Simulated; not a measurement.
input.yaml

```yaml
crystal:
  lattice:
    - [2.9720007908, 0.0, 0.0]
    - [-1.4860003954, 2.5738281849, 0.0]
    - [0.0, 0.0, 10.0173902788]
  atoms:
    - { symbol: As, position: [0.0, 0.0, 1.0] }
    - { symbol: As, position: [0.0, 0.0, 0.5] }
    - { symbol: As, position: [0.3333333333, 0.6666666667, 0.25] }
    - { symbol: As, position: [0.6666666667, 0.3333333333, 0.75] }
hamiltonian:
  xc: pbesol
  pseudopotentials:
    kind: paw
    paw:
      As: "pseudopotentials/As.paw"
basis:
  ecutwfc: 420
  fft_grid_basis: typed
kpoints:
  mp_grid: { grid: [14, 14, 4], shift: [0, 0, 0] }
magnetization:
  spin_polarized: false
scf:
  occupations: { method: fermi_dirac, width: 0.1 }
  lower_state_search: "off"
output:
  stress: true
  write_density: true
  write_potential: true
  elf: true
  volumetric_format: npy
```

Terminal output

```
Warning: the record states the generating functional pbe (its physics header spells it `PBE`), which answers neither for hamiltonian.xc's functional nor for the pbesol family's — results may be inconsistent (PPs are generated against a specific XC)
Engine: dft, aarch64-unknown-linux-gnu
Pseudopotentials: kind: paw
Pseudopotential: As, paw, valence charge 15, recommended cutoff 420 eV (normal) 
Functional definition: PBEsol
  exchange = pbesol_x
  correlation = pbesol_c
Crystal: 4 atoms, lattice volume = 76.627 Å³
Basis set: ecut = 420 eV, 1473 PW (Γ)
Bands: 36, of which v1, the nominal top of the filled ones, is band 30 counted from 1 (29 counted from 0)
Symmetry: 24 space group operations
Space group: P63/mmc (ITA 194), of the structure as read, at distance tolerance 4.2e-5 Å
k-points: 72 of 784
Non-local potential: As, projectors of the file, l = 0: 2, l = 1: 2, l = 2: 3, l = 3: 1
PAW form: soft (Blöchl's): semilocal exchange-correlation on the pseudo side does not see the compensation charge
PAW frozen core: As, regenerated for the run's functional, and the local potential with it (the file was generated under x = pbe(κ = 0.804, μ = 0.2195149727645171), c = pbe(β = 0.06672455060314922))
PAW one-centre angular grid: As, 590 points (default); XC on 64 Gauss nodes
Initial density: superposition of atomic densities (neutral atoms: chi_scale 0, normalization atom), corrected by the library's trained network
Initial wavefunctions: pseudopotential atomic-orbital guess
Functional: x = pbesol(κ = 0.804, μ = 0.12345679012345678), c = pbesol(β = 0.046)
SCF iter   1: F=—  HF=-19250.287050 eV  |F-HF|=—  |Δ(HF+E_count)|=         —  Δρ=1.83e-3  dr2=1.91e-3  ethr=1.77e-3  ⟨swp⟩=5.4  Hψ=9443  notcnv=0
SCF iter   2: F=—  HF=-19250.285927 eV  |F-HF|=—  |Δ(HF+E_count)|=   1.12e-3  Δρ=1.11e-3  dr2=7.29e-4  ethr=3.19e-6  ⟨swp⟩=2.0  Hψ=4852  notcnv=0
SCF iter   3: F=—  HF=-19250.286061 eV  |F-HF|=—  |Δ(HF+E_count)|=   1.33e-4  Δρ=5.32e-4  dr2=1.95e-4  ethr=1.21e-6  ⟨swp⟩=1.0  Hψ=2556  notcnv=0
SCF iter   4: F=—  HF=-19250.286079 eV  |F-HF|=—  |Δ(HF+E_count)|=   1.82e-5  Δρ=7.11e-5  dr2=3.24e-6  ethr=3.25e-7  ⟨swp⟩=2.0  Hψ=3253  notcnv=0
SCF iter   5: F=—  HF=-19250.286079 eV  |F-HF|=—  |Δ(HF+E_count)|=   6.21e-8  Δρ=1.10e-5  dr2=1.59e-7  ethr=5.39e-9  ⟨swp⟩=2.0  Hψ=3258  notcnv=0
SCF iter   6: F=-19250.286079 eV  HF=-19250.286079 eV  |F-HF|=4.03e-8  |Δ(HF+E_count)|=   2.70e-8  Δρ=4.67e-6  dr2=1.50e-8  ethr=1.67e-10  ⟨swp⟩=7.5  Hψ=15914  notcnv=0
SCF 1 converged in 6 iterations: F = -19250.286079 eV  dr2 = 1.50e-8
SCF converged after 6 iterations
Free energy (F): -19250.286079 eV
Harris-Foulkes:  -19250.286079 eV  (|F-HF|=4.03e-8)
Internal energy: -19250.217789 eV  (E = F + TS)
E sigma→0 (E₀):  -19250.251934 eV
Entropy (-TS):   -0.068289 eV (-17.072 meV/atom)
Fermi energy:    12.335924 eV
--- Per-component energies (eV) ---
  E_band       = -835.263558
  E_kinetic    = 407.317227
  E_local      = -5838.819481  (includes V_loc(G=0)·N_el)
  E_nonlocal   = -2675.218534
  E_hartree    = 3328.070452
  E_xc         = -314.737436
  E_vxc        = -316.572051  (∫ρ·V_xc dr)
  E_paw        = -7167.188152  (= ΣΔE_a)
  E_vpaw       = 931.886272  (= ΣTr[D̂ρ^β])
  E_aug_tail   = 0.000028  (compensation charges beyond the density's cutoff)
  E_ewald      = -6993.507609
  E_core_change = 3.865715  (= ΣΔE_core)
  E_smearing   = -0.068289  (= −TS)
  E_closure    = -0.000000  (closes the sum)
  Σ components = -19250.286079   (vs F -19250.286079, Δ=0.00e0)
--- Stress (GPa, compression-positive) ---
       -3.801112       0.000000      -0.000000
       -0.000000      -3.801112       0.000000
       -0.000000       0.000000      -2.754400
  P = ⅓ Tr σ = -3.4522 GPa (-34.522 kbar)
--- Band table (eV; the first three rows and the last of 72) ---
  k-point 0: bands = ["-23.9489", "-23.9489", "-23.9477", "-23.9477", "-23.9458", "-23.9458", "-23.9452", "-23.9449", "-23.9449", "-23.9440", "-23.9366", "-23.9356", "-23.9278", "-23.9278", "-23.9217", "-23.9217", "-23.9152", "-23.9152", "-23.9087", "-23.9087", "-2.8061", "-1.4508", "-1.4388", "1.2481", "5.5204", "10.9137", "10.9186", "16.6482", "16.6482", "17.3022", "17.3022", "17.3655", "17.3655", "17.5787", "18.1813", "18.1813"]
  k-point 1: bands = ["-23.9487", "-23.9487", "-23.9477", "-23.9477", "-23.9459", "-23.9459", "-23.9451", "-23.9451", "-23.9450", "-23.9442", "-23.9364", "-23.9357", "-23.9272", "-23.9272", "-23.9231", "-23.9231", "-23.9137", "-23.9137", "-23.9094", "-23.9094", "-2.7193", "-2.0325", "-0.7168", "0.8790", "6.0624", "9.0242", "12.9403", "16.6967", "16.6967", "16.7632", "17.0569", "17.0569", "17.6329", "17.6329", "18.1071", "18.1071"]
  k-point 2: bands = ["-23.9481", "-23.9481", "-23.9481", "-23.9481", "-23.9456", "-23.9456", "-23.9456", "-23.9456", "-23.9446", "-23.9446", "-23.9361", "-23.9361", "-23.9254", "-23.9254", "-23.9254", "-23.9254", "-23.9112", "-23.9112", "-23.9112", "-23.9112", "-2.4602", "-2.4602", "0.1034", "0.1034", "7.3541", "7.3541", "14.9804", "14.9804", "16.8377", "16.8377", "16.8377", "16.8377", "17.9072", "17.9072", "17.9072", "17.9072"]
  k-point 71: bands = ["-23.9460", "-23.9460", "-23.9389", "-23.9389", "-23.9352", "-23.9352", "-23.9302", "-23.9302", "-23.9284", "-23.9284", "-23.9267", "-23.9267", "-23.9230", "-23.9230", "-23.9221", "-23.9221", "-23.9092", "-23.9092", "-23.9067", "-23.9067", "2.7877", "2.7877", "3.2299", "3.2299", "7.2896", "7.2896", "8.1711", "8.1711", "8.8941", "8.8941", "9.8426", "9.8426", "13.2125", "13.2125", "13.9572", "13.9572"]
```

Cost: the PBEsol equation of state behind this (4 atoms in its input) took 6.4 s of wall time on 2 threads of Arm Neoverse V1. The host was shared with other jobs. The program was a development build.
